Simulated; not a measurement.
# ThSi2 (AlB2 type): zero-pressure volume and bulk modulus with LDA, part 2 of 2

Aim: take the cell of ThSi2 (AlB2 type) to zero pressure with LDA, then fit an equation of state.

DFT LDA, scalar-relativistic, plane waves, PAW. Earlier steps stand in the parts before.

## 5. Volume × 1.02 of the new zero

input.yaml

```yaml
crystal:
  lattice:
    - [4.0966680668, 0.0, 0.0]
    - [-2.0483340334, 3.5478186167, 0.0]
    - [0.0, 0.0, 4.1217529383]
  atoms:
    - { symbol: Th, position: [0.0, 0.0, 0.0] }
    - { symbol: Si, position: [0.3333333333, 0.6666666667, 0.5] }
    - { symbol: Si, position: [0.6666666667, 0.3333333333, 0.5] }
basis:
  ecutwfc: 420
  ecutrho_ratio: 4
kpoints:
  mp_grid: { grid: [8, 8, 6] }
hamiltonian:
  xc: lda
scf:
  occupations: { method: gaussian, width: 0.05 }
output:
  forces: true
  stress: true
  eigenvalues: true
relax:
  f_tol: 0.01
  max_steps: 40
  cell: { stress_tol: 0.1, fix: [volume] }
```

On the command line:

```sh
$ dft run input.yaml --threads 4 --pin off --max-ram 6144MiB --backend cpu --events-out ev --progress --plain --runs-dir out
```

Output, cut to the lines that bear on the results:

```text
Warning: RAYON_NUM_THREADS=4 ignored (pool sized by the plan → 4); use --threads N
[...]
Pseudopotentials: kind: paw
Pseudopotential: Th, paw, valence charge 12, recommended cutoff 420 eV (normal), Th.paw
Pseudopotential: Si, paw, valence charge 4, recommended cutoff 420 eV (normal), Si.paw
Functional definition: SPW92
[...]
Crystal: 3 atoms, lattice volume = 59.907 Å³
Basis set: ecut = 420 eV, 1177 PW (Γ)
Bands: 14, of which v1, the nominal top of the filled ones, is band 10 counted from 1 (9 counted from 0)
Symmetry: 24 space group operations
Space group: P6/mmm (ITA 191), of the structure as read, at distance tolerance 3.9e-5 Å
k-points: 40 of 384
[...]
SCF iter   1: F=—  HF=-14091.675537 eV  |F-HF|=—  |Δ(HF+E_count)|=         —  Δρ=4.57e-3  dr2=1.04e-2  ethr=1.77e-3  ⟨swp⟩=5.3  Hψ=3223  notcnv=0
[...]
--- Stress (GPa, compression-positive) ---
       -2.332081       0.000000       0.000000
        0.000000      -2.332081       0.000000
        0.000000       0.000000      -2.405977
  P = ⅓ Tr σ = -2.3567 GPa (-23.567 kbar)
--- Band table (eV; the first three rows and the last of 40) ---
  k-point 0: bands = ["-26.1615", "-4.0744", "-3.8579", "-3.8579", "1.4323", "9.7549", "9.7549", "11.1582", "11.3008", "11.3522", "13.6118", "13.6118", "15.0341", "15.0341"]
[...]
--- Relaxed structure (1 steps of the walk, 1 accepted, 1 SCFs on fresh bases) ---
  F+E_penalty+E_count = -14091.67153010 eV   max|allowed force component| = 4.503e-16 eV/Å   (the final SCF, on the basis selected at the relaxed cell)
  cell:  # Å, volume = 59.9065 Å³
    - [4.096668066787711, 0.0, 0.0]
    - [-2.0483340333938553, 3.547818616710643, 0.0]
    - [0.0, 0.0, 4.1217529383]
  atoms:
    - { symbol: Th, position: [0.0, 0.0, 0.0] }
    - { symbol: Si, position: [0.3333333333333333, 0.6666666666666666, 0.49999999999999994] }
    - { symbol: Si, position: [0.6666666666666666, 0.3333333333333333, 0.49999999999999994] }
```

It took 1.8 s on 4 threads of Arm Neoverse V1, shared host; peak memory 0.38 GiB.

Step by step:

| step | energy from step 1 (meV/atom) | largest force component (eV/Å) | pressure (GPa) | volume (Å³/atom) |
| --- | --- | --- | --- | --- |
| 1 | 0.0 | 0.000 | -2.36 | 19.969 |
| 2 | 0.0 | 0.000 | -2.36 | 19.969 |

Step 1 is the start. Step 2 repeats the geometry before it on a plane-wave basis chosen anew for the final cell, which leaves the energy as it was.

Read off: volume 19.969 Å³/atom, pressure -2.36 GPa, a metal on this mesh.

## 6. Volume × 1.04 of the new zero

input.yaml, as its differences from that of step 5:

```diff
@@ -2,5 +2,5 @@
   lattice:
-    - [4.0966680668, 0.0, 0.0]
-    - [-2.0483340334, 3.5478186167, 0.0]
-    - [0.0, 0.0, 4.1217529383]
+    - [4.1232705529, 0.0, 0.0]
+    - [-2.0616352765, 3.5708570455, 0.0]
+    - [0.0, 0.0, 4.1485183178]
   atoms:
```

On the command line:

```sh
$ dft run input.yaml --threads 4 --pin off --max-ram 6144MiB --backend cpu --events-out ev --progress --plain --runs-dir out
```

Output, cut to the lines that bear on the results:

```text
Warning: RAYON_NUM_THREADS=4 ignored (pool sized by the plan → 4); use --threads N
[...]
Pseudopotentials: kind: paw
Pseudopotential: Th, paw, valence charge 12, recommended cutoff 420 eV (normal), Th.paw
Pseudopotential: Si, paw, valence charge 4, recommended cutoff 420 eV (normal), Si.paw
Functional definition: SPW92
[...]
Crystal: 3 atoms, lattice volume = 61.081 Å³
Basis set: ecut = 420 eV, 1177 PW (Γ)
Bands: 14, of which v1, the nominal top of the filled ones, is band 10 counted from 1 (9 counted from 0)
Symmetry: 24 space group operations
Space group: P6/mmm (ITA 191), of the structure as read, at distance tolerance 3.9e-5 Å
k-points: 40 of 384
[...]
SCF iter   1: F=—  HF=-14091.650638 eV  |F-HF|=—  |Δ(HF+E_count)|=         —  Δρ=4.59e-3  dr2=1.10e-2  ethr=1.77e-3  ⟨swp⟩=5.3  Hψ=3215  notcnv=0
[...]
--- Stress (GPa, compression-positive) ---
       -4.446195      -0.000000       0.000000
        0.000000      -4.446195       0.000000
        0.000000       0.000000      -4.523538
  P = ⅓ Tr σ = -4.4720 GPa (-44.720 kbar)
--- Band table (eV; the first three rows and the last of 40) ---
  k-point 0: bands = ["-26.5211", "-4.4084", "-4.2108", "-4.2108", "1.2458", "9.5202", "9.5202", "10.9263", "11.0093", "11.0196", "13.3223", "13.3223", "14.7144", "14.7144"]
[...]
--- Relaxed structure (1 steps of the walk, 1 accepted, 1 SCFs on fresh bases) ---
  F+E_penalty+E_count = -14091.64635219 eV   max|allowed force component| = 3.824e-16 eV/Å   (the final SCF, on the basis selected at the relaxed cell)
  cell:  # Å, volume = 61.0812 Å³
    - [4.123270552907097, 2.8867576068511453e-11, 0.0]
    - [-2.0616352764785484, 3.5708570454794204, 0.0]
    - [0.0, 0.0, 4.1485183178]
  atoms:
    - { symbol: Th, position: [0.0, 0.0, 0.0] }
    - { symbol: Si, position: [0.33333333333333326, 0.6666666666666665, 0.49999999999999994] }
    - { symbol: Si, position: [0.6666666666666666, 0.33333333333333326, 0.49999999999999994] }
```

Wall time 1.8 s (4 threads of Arm Neoverse V1, shared host); peak memory 0.38 GiB.

Relaxation path:

| step | energy from step 1 (meV/atom) | largest force component (eV/Å) | pressure (GPa) | volume (Å³/atom) |
| --- | --- | --- | --- | --- |
| 1 | 0.0 | 0.000 | -4.47 | 20.360 |
| 2 | 0.0 | 0.000 | -4.47 | 20.360 |

Step 1 is the start. Step 2 repeats the geometry before it on a plane-wave basis chosen anew for the final cell, which leaves the energy as it was. The run keeps the 24 symmetry operations that it found, so it can't reach a distortion that breaks them.

In short: volume 20.360 Å³/atom, pressure -4.47 GPa, no gap.

## 7. Volume × 1.06 of the new zero

input.yaml, as its differences from that of step 6:

```diff
@@ -2,5 +2,5 @@
   lattice:
-    - [4.1232705529, 0.0, 0.0]
-    - [-2.0616352765, 3.5708570455, 0.0]
-    - [0.0, 0.0, 4.1485183178]
+    - [4.1495341307, 0.0, 0.0]
+    - [-2.0747670654, 3.5936019711, 0.0]
+    - [0.0, 0.0, 4.1749427138]
   atoms:
```

On the command line:

```sh
$ dft run input.yaml --threads 4 --pin off --max-ram 6144MiB --backend cpu --events-out ev --progress --plain --runs-dir out
```

Output, cut to the lines that bear on the results:

```text
Warning: RAYON_NUM_THREADS=4 ignored (pool sized by the plan → 4); use --threads N
[...]
Pseudopotentials: kind: paw
Pseudopotential: Th, paw, valence charge 12, recommended cutoff 420 eV (normal), Th.paw
Pseudopotential: Si, paw, valence charge 4, recommended cutoff 420 eV (normal), Si.paw
Functional definition: SPW92
[...]
Crystal: 3 atoms, lattice volume = 62.256 Å³
Basis set: ecut = 420 eV, 1195 PW (Γ)
Bands: 14, of which v1, the nominal top of the filled ones, is band 10 counted from 1 (9 counted from 0)
Symmetry: 24 space group operations
Space group: P6/mmm (ITA 191), of the structure as read, at distance tolerance 4.0e-5 Å
k-points: 40 of 384
[...]
SCF iter   1: F=—  HF=-14091.611048 eV  |F-HF|=—  |Δ(HF+E_count)|=         —  Δρ=4.60e-3  dr2=1.17e-2  ethr=1.77e-3  ⟨swp⟩=5.2  Hψ=3192  notcnv=0
[...]
--- Stress (GPa, compression-positive) ---
       -6.319744       0.000000       0.000000
        0.000000      -6.319744       0.000000
        0.000000       0.000000      -6.397438
  P = ⅓ Tr σ = -6.3456 GPa (-63.456 kbar)
--- Band table (eV; the first three rows and the last of 40) ---
  k-point 0: bands = ["-26.8703", "-4.7332", "-4.5535", "-4.5535", "1.0677", "9.2944", "9.2944", "10.6959", "10.7014", "10.7296", "13.0429", "13.0429", "14.4035", "14.4035"]
[...]
--- Relaxed structure (1 steps of the walk, 1 accepted, 1 SCFs on fresh bases) ---
  F+E_penalty+E_count = -14091.60655144 eV   max|allowed force component| = 2.652e-16 eV/Å   (the final SCF, on the basis selected at the relaxed cell)
  cell:  # Å, volume = 62.2558 Å³
    - [4.1495341307249545, 2.8867512895995107e-11, 0.0]
    - [-2.0747670653874772, 3.593601971063955, 0.0]
    - [0.0, 0.0, 4.1749427138]
  atoms:
    - { symbol: Th, position: [0.0, 0.0, 0.0] }
    - { symbol: Si, position: [0.33333333333333337, 0.6666666666666664, 0.49999999999999994] }
    - { symbol: Si, position: [0.6666666666666666, 0.33333333333333326, 0.49999999999999994] }
```

Wall time 1.9 s (4 threads of Arm Neoverse V1, shared host); peak memory 0.38 GiB.

The steps of the relaxation:

| step | energy from step 1 (meV/atom) | largest force component (eV/Å) | pressure (GPa) | volume (Å³/atom) |
| --- | --- | --- | --- | --- |
| 1 | 0.0 | 0.000 | -6.35 | 20.752 |
| 2 | 0.0 | 0.000 | -6.35 | 20.752 |

Step 1 is the start. Step 2 repeats the geometry before it on a plane-wave basis chosen anew for the final cell, which leaves the energy as it was. The run keeps the 24 symmetry operations that it found, so it can't reach a distortion that breaks them.

This gives: volume 20.752 Å³/atom, pressure -6.35 GPa, a metal on this mesh.

## 8. Volume × 1.08 of the new zero

input.yaml, as its differences from that of step 7:

```diff
@@ -2,5 +2,5 @@
   lattice:
-    - [4.1495341307, 0.0, 0.0]
-    - [-2.0747670654, 3.5936019711, 0.0]
-    - [0.0, 0.0, 4.1749427138]
+    - [4.1754693924, 0.0, 0.0]
+    - [-2.0877346962, 3.6160625665, 0.0]
+    - [0.0, 0.0, 4.2010367832]
   atoms:
```

On the command line:

```sh
$ dft run input.yaml --threads 4 --pin off --max-ram 6144MiB --backend cpu --events-out ev --progress --plain --runs-dir out
```

Output, cut to the lines that bear on the results:

```text
Warning: RAYON_NUM_THREADS=4 ignored (pool sized by the plan → 4); use --threads N
[...]
Pseudopotentials: kind: paw
Pseudopotential: Th, paw, valence charge 12, recommended cutoff 420 eV (normal), Th.paw
Pseudopotential: Si, paw, valence charge 4, recommended cutoff 420 eV (normal), Si.paw
Functional definition: SPW92
[...]
Crystal: 3 atoms, lattice volume = 63.430 Å³
Basis set: ecut = 420 eV, 1197 PW (Γ)
Bands: 14, of which v1, the nominal top of the filled ones, is band 10 counted from 1 (9 counted from 0)
Symmetry: 24 space group operations
Space group: P6/mmm (ITA 191), of the structure as read, at distance tolerance 4.0e-5 Å
k-points: 40 of 384
[...]
SCF iter   1: F=—  HF=-14091.558599 eV  |F-HF|=—  |Δ(HF+E_count)|=         —  Δρ=4.63e-3  dr2=1.26e-2  ethr=1.77e-3  ⟨swp⟩=5.2  Hψ=3168  notcnv=0
[...]
  atom   3  Si     0.00000000     0.00000000    -0.00000000
[...]
--- Stress (GPa, compression-positive) ---
       -7.965365       0.000000      -0.000000
        0.000000      -7.965365      -0.000000
       -0.000000      -0.000000      -8.047261
  P = ⅓ Tr σ = -7.9927 GPa (-79.927 kbar)
--- Band table (eV; the first three rows and the last of 40) ---
  k-point 0: bands = ["-27.2101", "-5.0495", "-4.8867", "-4.8867", "0.8978", "9.0773", "9.0773", "10.3809", "10.4610", "10.4831", "12.7733", "12.7733", "14.1005", "14.1005"]
[...]
--- Relaxed structure (1 steps of the walk, 1 accepted, 1 SCFs on fresh bases) ---
  F+E_penalty+E_count = -14091.55385497 eV   max|allowed force component| = 2.282e-16 eV/Å   (the final SCF, on the basis selected at the relaxed cell)
  cell:  # Å, volume = 63.4304 Å³
    - [4.175469392375304, 0.0, 0.0]
    - [-2.087734696187652, 3.6160625665213875, 0.0]
    - [0.0, 0.0, 4.2010367832]
  atoms:
    - { symbol: Th, position: [0.0, 0.0, 0.0] }
    - { symbol: Si, position: [0.33333333333333326, 0.6666666666666665, 0.5] }
    - { symbol: Si, position: [0.6666666666666666, 0.33333333333333326, 0.5] }
```

Run time: 1.9 s. Hardware: 4 threads of Arm Neoverse V1, shared host; peak memory 0.38 GiB.

The steps of the relaxation:

| step | energy from step 1 (meV/atom) | largest force component (eV/Å) | pressure (GPa) | volume (Å³/atom) |
| --- | --- | --- | --- | --- |
| 1 | 0.0 | 0.000 | -7.99 | 21.143 |
| 2 | 0.0 | 0.000 | -7.99 | 21.143 |

Step 1 is the start. Step 2 repeats the geometry before it on a plane-wave basis chosen anew for the final cell, which leaves the energy as it was.

Read off: volume 21.143 Å³/atom, pressure -7.99 GPa, no gap.

## 9. Energy and pressure against volume

Energies have the smearing extrapolated to zero and count from the lowest point.

| volume (Å³/atom) | energy (meV/atom) | pressure (GPa) |
| --- | --- | --- |
| 19.577 | 0.00 | 0.00 |
| 19.969 | 2.92 | -2.36 |
| 20.360 | 11.34 | -4.47 |
| 20.752 | 24.68 | -6.35 |
| 21.143 | 42.33 | -7.99 |

volume (Å³/atom), energy (meV/atom) and a bar:
```
    19.58        0.0 
    19.97        2.9 ##
    20.36       11.3 ########
    20.75       24.7 #################
    21.14       42.3 ##############################
```

## 10. Outcome

This closing draws on all 2 parts.

| quantity | value |
| --- | --- |
| V0 | 19.581 Å³/atom |
| B0 | 127 GPa |
| gap on the mesh | none (metal) |
| time in all | 13 s |

What this shows: LDA puts the minimum at 19.58 Å³/atom, -3.9 % from the cell given, which stood at 0.4 GPa under PBE, with a bulk modulus of 127 GPa. The PAW datasets were made for PBE. Spin–orbit coupling is left out, though the cell holds Th; in elements this heavy it can shift levels and gaps by tenths of an eV.
